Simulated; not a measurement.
Theory: DFT PBE, scalar-relativistic, plane waves, PAW. All cells share a 420 eV cutoff and Γ-centred k meshes spaced about 0.3 Å⁻¹ or finer (0.25 for metals, 2π included). These runs have no spin polarisation.

A search over trial structures of MgTi2N3 gave this relaxed cell.

```
CELL_PARAMETERS angstrom
3.00990 0.00000 0.00000
-1.50495 2.60665 0.00000
0.00000 0.00000 7.49025
ATOMIC_POSITIONS crystal
Mg 0.00000 0.00000 0.50000
Ti 0.33333 0.66667 0.16607
Ti 0.66667 0.33333 0.83393
N 0.33333 0.66667 0.68088
N 0.66667 0.33333 0.31912
N 0.00000 0.00000 0.00000
```

Problem. Does it survive phonon and random-displacement tests?

Solution. As far as tested, yes. The phonons on a 3×3×1 q mesh of the computed 6-atom cell show no imaginary mode. (Phonon run: 12×12×4 k mesh, Gaussian smearing of 0.10 eV.) After random moves of the atoms it relaxes back. The optical modes at Γ run from 145 to 673 cm⁻¹. Mg is surrounded by 6 N at 2.20 Å, 6 Mg at 3.01 Å and 6 Ti at 3.05 Å; Ti has 6 N at 2.08–2.14 Å, 9 Ti at 3.01–3.03 Å and 3 Mg at 3.05 Å; N on a site of symmetry 3m has 3 Ti at 2.08 Å and 3 Mg at 2.20 Å; N on a site of symmetry -3m has 6 Ti at 2.14 Å.

Phonons of metals hang on the k mesh and the smearing.

Wall times, where recorded: PBE cell relaxation (6 atoms), 29 s on one thread; PBE phonon run, 6.4 min on 3 threads. They ran on AMD EPYC 7R43 (Zen 3). Launch command of the longer: `dft run input.yaml --threads 3 --pin off --max-ram 7680MiB --backend cpu --events-out ev --progress --plain --runs-dir out`. This isn't a like-for-like benchmark. The hosts were shared, and the program was a development build.
